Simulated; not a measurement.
# Structures of Cs₃Ba: which is lowest?

Plane-wave DFT with scalar-relativistic PAW potentials, cutoff 420 eV, Γ-centred meshes chosen by cell and gap, Gaussian smearing with energies taken to zero width. Every cell was relaxed (cell and atoms) in a run of its own, within the symmetry of its start. Functional: PBE.

Relaxed structures (starts from databases or built by putting these elements on another compound's sites):
A. Fm-3m, 4 atoms in the computed cell, a = 11.636 Å; sites (symmetry × multiplicity) Cs -43m × 8 + m-3m × 4, Ba m-3m × 4; start: built
B. R-3c, 8 atoms in the computed cell, a = 13.111 Å, c = 16.089 Å; sites (symmetry × multiplicity) Cs .2 × 18, Ba -3. × 6; start: built
C. I4/mmm, 4 atoms in the computed cell, a = 7.220 Å, c = 15.215 Å; sites (symmetry × multiplicity) Cs -4m2 × 4 + 4/mmm × 2, Ba 4/mmm × 2; start: built

Q: Rank them by energy. Could pressure change the order?

A:
| structure | group | E − E(lowest) (meV/atom) | V (Å³/atom) | gap on mesh (eV) |
| --- | --- | --- | --- | --- |
| C | I4/mmm | 0.0 | 99.14 | 0.00 |
| A | Fm-3m | 1.4 | 98.46 | 0.00 |
| B | R-3c | 14.2 | 99.80 | 0.00 |

C and A are level within the 5 meV/atom that separate runs leave open. The two lowest differ in volume by under 3 %, too little for a first-order estimate of what pressure does to that pair (other pairs aren't weighed here). Other structures may lie lower than all of these, and vibrations aren't counted.

Spin-orbit coupling is left out, which matters for the bands of heavy elements.

Timing: 3 timed runs behind this (PBE cell relaxation; inputs of 4 to 8 atoms) needed 87 s to 9.2 min of wall time each, on one thread of Arm Neoverse N1 or Intel Xeon Platinum 8375C (Ice Lake). Launch command: `dft run input.yaml --threads 1 --pin off --max-ram 2560MiB --backend cpu --events-out ev --progress --plain --runs-dir out`. The hosts were shared, and the program was a development build.
